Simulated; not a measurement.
# GeS₂ — S-33 NMR of the central transition

Cell: a structure deposited in the COD, ions relaxed with PBE at fixed cell.

```
CELL_PARAMETERS angstrom
0.00000 11.17000 3.43000
5.83000 0.00000 3.43000
5.83000 11.17000 0.00000
ATOMIC_POSITIONS crystal
Ge 0.00596 0.00596 0.99404
Ge 0.25596 0.25596 0.24404
Ge 0.00333 0.97156 0.27448
Ge 0.97156 0.00333 0.75063
Ge 0.49937 0.97552 0.27844
Ge 0.97552 0.49937 0.24667
S 0.23485 0.17807 0.91593
S 0.17807 0.23485 0.67115
S 0.57885 0.33407 0.07193
S 0.33407 0.57885 0.01515
S 0.66080 0.02394 0.30193
S 0.02394 0.66080 0.01334
S 0.23666 0.94807 0.22606
S 0.94807 0.23666 0.58920
S 0.75230 0.61319 0.50403
S 0.61319 0.75230 0.13048
S 0.11952 0.74597 0.63681
S 0.74597 0.11952 0.49770
```

Sites (sets of like atoms) are named by element and the number of their first atom in this list.

Computed with an electronic-structure code: DFT, r2SCAN, plane waves and PAW, scalar-relativistic, 500 eV cutoff, Γ-centred 5×5×5 k-points, Fermi–Dirac smearing 0.02 eV.

S-33 has I = 3/2 and Q = -69.40 mb (Pyykkö 2018); at 28.2 T its Larmor frequency is ν₀ = 92.3 MHz. Only the quadrupole interaction is simulated: positions count from each site's isotropic chemical shift, and shift anisotropy, dipolar and J coupling are left out.

**Question.** Simulate the second-order pattern (static powder, Gaussian broadening 90 kHz) of site S11 (2 Ge at 2.23–2.25 Å, angle 100°).

**Answer.** The calculation gives C_Q = 33.5 MHz and η = 0.43, so ν_Q = 16.8 MHz and the centre of gravity lies at -3502 ppm (-323 kHz).

(offset (kHz), height): (-1589.0, 0), (-1509.2, 4), (-1429.5, 29), (-1349.8, 42), (-1270.0, 45), (-1190.3, 47), (-1110.5, 49), (-1030.8, 52), (-951.1, 55), (-871.3, 59), (-791.6, 64), (-711.9, 73), (-632.1, 89), (-552.4, 98), (-472.7, 81), (-392.9, 72), (-313.2, 68), (-233.5, 65), (-153.7, 64), (-74.0, 64), (5.8, 62), (85.5, 54), (165.2, 56), (245.0, 63), (324.7, 81), (404.4, 100), (484.2, 64), (563.9, 47), (643.6, 41), (723.4, 27), (803.1, 4), (882.8, 0)

At S11 V_zz stands upright on the plane of its two bonds (within 4°).

With ν_Q/ν₀ up to 0.18, terms beyond second order are no longer negligible.

The largest force is 0.4 eV/Å, so the atoms aren't at the calculated equilibrium and relaxing them would move these values. The database positions were far from equilibrium, so the relaxed structure may not be the compound's real one.

Timing: the run behind this (18 atoms in its input) took 6.5 min (wall time) on one thread of Arm Neoverse V2. The command was `dft run input.yaml --threads 1 --pin off --max-ram 3072MiB --backend cpu --events-out ev --progress --plain --runs-dir out`. The host was shared, so the time is rough. The program was a development build.
